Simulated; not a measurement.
**A homologous series of junctions, from 1,4-phenylene with direct metal-carbon ends, between Au (111) faces with adatoms**

Aim: the decay constant of the conductance with molecular length.

Method: DFT PBE, plane waves, PAW; relaxation of a junction, electrodes held but for their tips, in the first sound run; inputs show where later runs differ.

### Step 1. Set-up

The cell holds 84 atoms: 74 Au, 6 C and 4 H. Cell: a = 8.825 Å, b = 8.825 Å, c = 28.161 Å, α = 90.0°, β = 90.0°, γ = 60.0°. Electrodes: Au (111) 3x3 face with an adatom; the apex atoms were set 6.881 Å apart; the free molecule is c1ccccc1. Regions: lower lead, 37 atoms (37 Au); bridge, 10 atoms (6 C and 4 H); upper lead, 37 atoms (37 Au). The structure is stacked along c, and the current runs across the ab planes.

### Step 2. Relaxation of the scattering region, 84 atoms, units 1

The bridge and the electrodes' tips relax, while 72 atoms stay at the lead's spacing, so that the ends still repeat as a lead.

The input, input.yaml:

```yaml
crystal:
  lattice:
    - [8.8246926292, 0.0, 0.0]
    - [4.4123463146, 7.6424079975, 0.0]
    - [0.0, 0.0, 28.1609966707]
  atoms:
    - { symbol: Au, position: [0.722222222, 0.722222222, 0.0] }
    - { symbol: Au, position: [0.722222222, 0.055555556, 0.0] }
    - { symbol: Au, position: [0.722222222, 0.388888889, 0.0] }
    - { symbol: Au, position: [0.055555556, 0.722222222, 0.0] }
    - { symbol: Au, position: [0.055555556, 0.055555556, 0.0] }
    - { symbol: Au, position: [0.055555556, 0.388888889, 0.0] }
    - { symbol: Au, position: [0.388888889, 0.722222222, 0.0] }
    - { symbol: Au, position: [0.388888889, 0.055555556, 0.0] }
    - { symbol: Au, position: [0.388888889, 0.388888889, 0.0] }
    - { symbol: Au, position: [0.833333333, 0.833333333, 0.085287362] }
    - { symbol: Au, position: [0.833333333, 0.166666667, 0.085287362] }
    - { symbol: Au, position: [0.833333333, 0.5, 0.085287362] }
    - { symbol: Au, position: [0.166666667, 0.833333333, 0.085287362] }
    - { symbol: Au, position: [0.166666667, 0.166666667, 0.085287362] }
    - { symbol: Au, position: [0.166666667, 0.5, 0.085287362] }
    - { symbol: Au, position: [0.5, 0.833333333, 0.085287362] }
    - { symbol: Au, position: [0.5, 0.166666667, 0.085287362] }
    - { symbol: Au, position: [0.5, 0.5, 0.085287362] }
    - { symbol: Au, position: [0.944444444, 0.944444444, 0.170574724] }
    - { symbol: Au, position: [0.944444444, 0.277777778, 0.170574724] }
    - { symbol: Au, position: [0.944444444, 0.611111111, 0.170574724] }
    - { symbol: Au, position: [0.277777778, 0.944444444, 0.170574724] }
    - { symbol: Au, position: [0.277777778, 0.277777778, 0.170574724] }
    - { symbol: Au, position: [0.277777778, 0.611111111, 0.170574724] }
    - { symbol: Au, position: [0.611111111, 0.944444444, 0.170574724] }
    - { symbol: Au, position: [0.611111111, 0.277777778, 0.170574724] }
    - { symbol: Au, position: [0.611111111, 0.611111111, 0.170574724] }
    - { symbol: Au, position: [0.055555556, 0.055555556, 0.255862086] }
    - { symbol: Au, position: [0.055555556, 0.388888889, 0.255862086] }
    - { symbol: Au, position: [0.055555556, 0.722222222, 0.255862086] }
    - { symbol: Au, position: [0.388888889, 0.055555556, 0.255862086] }
    - { symbol: Au, position: [0.388888889, 0.388888889, 0.255862086] }
    - { symbol: Au, position: [0.388888889, 0.722222222, 0.255862086] }
    - { symbol: Au, position: [0.722222222, 0.055555556, 0.255862086] }
    - { symbol: Au, position: [0.722222222, 0.388888889, 0.255862086] }
    - { symbol: Au, position: [0.722222222, 0.722222222, 0.255862086] }
    - { symbol: Au, position: [0.5, 0.5, 0.335179333] }
    - { symbol: C, position: [0.499999779, 0.500000321, 0.40782591] }
    - { symbol: C, position: [0.363116258, 0.500000402, 0.432591111] }
    - { symbol: C, position: [0.363116237, 0.500000601, 0.482121529] }
    - { symbol: C, position: [0.499999769, 0.500000518, 0.506886728] }
    - { symbol: C, position: [0.636883158, 0.500000637, 0.482121502] }
    - { symbol: C, position: [0.63688316, 0.500000506, 0.432591103] }
    - { symbol: H, position: [0.25646838, 0.500000098, 0.413296161] }
    - { symbol: H, position: [0.25646823, 0.500000534, 0.501416463] }
    - { symbol: H, position: [0.743531401, 0.500000375, 0.501416388] }
    - { symbol: H, position: [0.743531352, 0.50000018, 0.413296175] }
    - { symbol: Au, position: [0.5, 0.5, 0.579533305] }
    - { symbol: Au, position: [0.277777778, 0.277777778, 0.658850552] }
    - { symbol: Au, position: [0.277777778, 0.611111111, 0.658850552] }
    - { symbol: Au, position: [0.277777778, 0.944444444, 0.658850552] }
    - { symbol: Au, position: [0.611111111, 0.277777778, 0.658850552] }
    - { symbol: Au, position: [0.611111111, 0.611111111, 0.658850552] }
    - { symbol: Au, position: [0.611111111, 0.944444444, 0.658850552] }
    - { symbol: Au, position: [0.944444444, 0.277777778, 0.658850552] }
    - { symbol: Au, position: [0.944444444, 0.611111111, 0.658850552] }
    - { symbol: Au, position: [0.944444444, 0.944444444, 0.658850552] }
    - { symbol: Au, position: [0.388888889, 0.388888889, 0.744137914] }
    - { symbol: Au, position: [0.388888889, 0.722222222, 0.744137914] }
    - { symbol: Au, position: [0.388888889, 0.055555556, 0.744137914] }
    - { symbol: Au, position: [0.722222222, 0.388888889, 0.744137914] }
    - { symbol: Au, position: [0.722222222, 0.722222222, 0.744137914] }
    - { symbol: Au, position: [0.722222222, 0.055555556, 0.744137914] }
    - { symbol: Au, position: [0.055555556, 0.388888889, 0.744137914] }
    - { symbol: Au, position: [0.055555556, 0.722222222, 0.744137914] }
    - { symbol: Au, position: [0.055555556, 0.055555556, 0.744137914] }
    - { symbol: Au, position: [0.5, 0.5, 0.829425276] }
    - { symbol: Au, position: [0.5, 0.833333333, 0.829425276] }
    - { symbol: Au, position: [0.5, 0.166666667, 0.829425276] }
    - { symbol: Au, position: [0.833333333, 0.5, 0.829425276] }
    - { symbol: Au, position: [0.833333333, 0.833333333, 0.829425276] }
    - { symbol: Au, position: [0.833333333, 0.166666667, 0.829425276] }
    - { symbol: Au, position: [0.166666667, 0.5, 0.829425276] }
    - { symbol: Au, position: [0.166666667, 0.833333333, 0.829425276] }
    - { symbol: Au, position: [0.166666667, 0.166666667, 0.829425276] }
    - { symbol: Au, position: [0.611111111, 0.611111111, 0.914712638] }
    - { symbol: Au, position: [0.611111111, 0.944444444, 0.914712638] }
    - { symbol: Au, position: [0.611111111, 0.277777778, 0.914712638] }
    - { symbol: Au, position: [0.944444444, 0.611111111, 0.914712638] }
    - { symbol: Au, position: [0.944444444, 0.944444444, 0.914712638] }
    - { symbol: Au, position: [0.944444444, 0.277777778, 0.914712638] }
    - { symbol: Au, position: [0.277777778, 0.611111111, 0.914712638] }
    - { symbol: Au, position: [0.277777778, 0.944444444, 0.914712638] }
    - { symbol: Au, position: [0.277777778, 0.277777778, 0.914712638] }
kpoints:
  mp_grid: { grid: [2, 2, 1] }
scf:
  occupations: { method: fermi_dirac, width: 0.1 }
hamiltonian:
  xc: pbe
relax:
  constraints:
    - { sites: [0, 1, 2, 3, 4, 5, 6, 7, 8, 9, 10, 11, 12, 13, 14, 15, 16, 17, 18, 19, 20, 21, 22, 23, 24, 25, 26, 27, 28, 29, 30, 31, 32, 33, 34, 35, 48, 49, 50, 51, 52, 53, 54, 55, 56, 57, 58, 59, 60, 61, 62, 63, 64, 65, 66, 67, 68, 69, 70, 71, 72, 73, 74, 75, 76, 77, 78, 79, 80, 81, 82, 83] }
  f_tol: 0.05
  max_steps: 35
```

Launch:

```console
$ dft run input.yaml --threads 16 --pin off --max-ram 61440MiB --backend cuda --events-out ev --progress --plain --runs-dir out --max-vram 78GiB
```

Numbers of over 12 decimals in the logs are rounded to 6 here.

Log:

```text
Warning: the atoms were moved onto the symmetric positions of the space group found under crystal.symmetry.tolerance 1.0e-5 (fractional; no operation is sought that the atoms, as they stand in a round, miss by more than twice it, and no atom is moved by as much as it), and the run uses the moved positions. Before a round's move an operation carried an atom to 8.04e-6 Å from where it should land, the largest such dist [...]
[...]
SCF 1 converged in 7 iterations: F = -974609.191782 eV  dr2 = 5.67e-6
[...]
relax step   1: F+E_penalty+E_count = -974609.19178164 eV  Δ(F+E_penalty+E_count) = +0.000e0 eV  max|allowed force component| = 4.153e-1 eV/Å  Δτ_max = 0.0000 Å  (7 SCF iters, dr2 threshold 6.25e-5 eV, accepted)
[...]
SCF 2 converged in 5 iterations: F = -974609.203844 eV  dr2 = 6.50e-7
relax step   2: F+E_penalty+E_count = -974609.20384386 eV  Δ(F+E_penalty+E_count) = -1.206e-2 eV  max|allowed force component| = 1.662e-1 eV/Å  Δτ_max = 0.0143 Å  (5 SCF iters, dr2 threshold 1.08e-5 eV, accepted)
[...]
SCF 3 converged in 6 iterations: F = -974609.207156 eV  dr2 = 2.01e-8
relax step   3: F+E_penalty+E_count = -974609.20715562 eV  Δ(F+E_penalty+E_count) = -3.312e-3 eV  max|allowed force component| = 1.913e-2 eV/Å  Δτ_max = 0.0128 Å  (6 SCF iters, accepted)
SCF converged after 6 iterations
[...]
- { symbol: Au, position: [0.611111, 0.277777778, 0.170575] }
    - { symbol: Au, position: [0.611111111, 0.611111111, 0.170575] }
    - { symbol: Au, position: [0.055556, 0.055556, 0.255862] }
    - { symbol: Au, position: [0.055556, 0.388889, 0.255862] }
    - { symbol: Au, position: [0.055556, 0.722222, 0.255862] }
    - { symbol: Au, position: [0.388889, 0.055556, 0.255862] }
    - { symbol: Au, position: [0.388889, 0.388889, 0.255862] }
    - { symbol: Au, position: [0.388889, 0.722222, 0.255862] }
    - { symbol: Au, position: [0.722222, 0.055556, 0.255862] }
    - { symbol: Au, position: [0.722222, 0.388889, 0.255862] }
    - { symbol: Au, position: [0.722222, 0.722222, 0.255862] }
    - { symbol: Au, position: [0.498762, 0.502475, 0.335099] }
    - { symbol: C, position: [0.499832, 0.500336, 0.407292] }
    - { symbol: C, position: [0.362995, 0.500195, 0.432448] }
    - { symbol: C, position: [0.363190, 0.499805, 0.482264] }
    - { symbol: C, position: [0.500168, 0.499664, 0.507420] }
    - { symbol: C, position: [0.637005, 0.499805, 0.482264] }
    - { symbol: C, position: [0.636810, 0.500195, 0.432448] }
    - { symbol: H, position: [0.254372, 0.500404, 0.413891] }
    - { symbol: H, position: [0.254776, 0.499596, 0.500822] }
    - { symbol: H, position: [0.745628, 0.499596, 0.500822] }
    - { symbol: H, position: [0.745224, 0.500404, 0.413891] }
    - { symbol: Au, position: [0.501238, 0.497525, 0.579614] }
    - { symbol: Au, position: [0.277778, 0.277777778, 0.658851] }
    - { symbol: Au, position: [0.277778, 0.611111111, 0.658851] }
    - { symbol: Au, position: [0.277778, 0.944444, 0.658851] }
    - { symbol: Au, position: [0.611111, 0.277777778, 0.658851] }
    - { symbol: Au, position: [0.611111111, 0.611111111, 0.658851] }
    - { symbol: Au, position: [0.611111, 0.944444, 0.658851] }
    - { symbol: Au, position: [0.944444, 0.277777778, 0.658851] }
    - { symbol: Au, position: [0.944444, 0.611111111, 0.658851] }
    - { symbol: Au, position: [0.944444, 0.944444, 0.658851] }
    - { symbol: Au, position: [0.388889, 0.388889, 0.744138] }
    - { symbol: Au, position: [0.388889, 0.722222, 0.744138] }
    - { symbol: Au, position: [0.388889, 0.055556, 0.744138] }
    - { symbol: Au, position: [0.722222, 0.388889, 0.744138] }
    - { symbol: Au, position: [0.722222, 0.722222, 0.744138] }
    - { symbol: Au, position: [0.722222, 0.055556, 0.744138] }
    - { symbol: Au, position: [0.055556, 0.388889, 0.744138] }
    - { symbol: Au, position: [0.055556, 0.722222, 0.744138] }
    - { symbol: Au, position: [0.055556, 0.055556, 0.744138] }
    - { symbol: Au, position: [0.500000, 0.500000, 0.829425] }
    - { symbol: Au, position: [0.500000, 0.833333, 0.829425] }
    - { symbol: Au, position: [0.5, 0.166667, 0.829425] }
    - { symbol: Au, position: [0.833333, 0.500000, 0.829425] }
    - { symbol: Au, position: [0.8333333335, 0.833333, 0.829425] }
    - { symbol: Au, position: [0.833333, 0.166667, 0.829425] }
    - { symbol: Au, position: [0.166667, 0.500000, 0.829425] }
    - { symbol: Au, position: [0.166667, 0.833333, 0.829425] }
    - { symbol: Au, position: [0.166667, 0.166667, 0.829425] }
    - { symbol: Au, position: [0.611111111, 0.611111111, 0.914713] }
    - { symbol: Au, position: [0.611111, 0.944444, 0.914713] }
    - { symbol: Au, position: [0.611111, 0.277777778, 0.914713] }
    - { symbol: Au, position: [0.944444, 0.611111111, 0.914713] }
    - { symbol: Au, position: [0.944444, 0.944444, 0.914713] }
    - { symbol: Au, position: [0.944444, 0.277777778, 0.914713] }
    - { symbol: Au, position: [0.277778, 0.611111111, 0.914713] }
    - { symbol: Au, position: [0.277778, 0.944444, 0.914713] }
    - { symbol: Au, position: [0.277778, 0.277777778, 0.914713] }
```

It took 4.4 s on 1 × NVIDIA GB200 with 16 threads of Arm Neoverse V2, shared host; peak memory 1.7 GiB; 12 s of CPU time.

Relaxation path:

| step | energy less that of the first step (eV) | largest force component (eV/Å) |
| --- | --- | --- |
| 1 | 0.0000 | 0.4153 |
| 2 | -0.0121 | 0.1662 |
| 3 | -0.0154 | 0.0191 |

The atoms that moved most (Å):

| atom | dx | dy | dz | length |
| --- | --- | --- | --- | --- |
| H45 | -0.017 | -0.003 | -0.017 | 0.024 |
| H47 | 0.017 | 0.003 | 0.017 | 0.024 |
| H44 | -0.017 | 0.003 | 0.017 | 0.024 |
| H46 | 0.017 | -0.003 | -0.017 | 0.024 |
| Au37 | 0.000 | 0.019 | -0.002 | 0.019 |
| Au48 | 0.000 | -0.019 | 0.002 | 0.019 |
| C41 | 0.000 | -0.003 | 0.015 | 0.015 |
| C38 | 0.000 | 0.003 | -0.015 | 0.015 |

This step gave:

```yaml
energy_at_zero_smearing: -974608.5693 eV
```

The largest force component on a free atom ends at 0.019 eV/Å, under the limit of 0.05. The apex atoms end 6.89 Å apart, and their nearest bridge atoms lie at 2.03 Å (Au–C) and 2.03 Å (Au–C).

[end of part 1 of 3]

[Logs are printed without paths, hosts, clocks, repeated set-up lines and the standing remarks that a program may print on its own settings, such as how far it seeks lower states.]

[Hosts, paths, dates, database ids (printed as entryN), source tags and the programs' standing remarks are cut or masked in the printed files.]
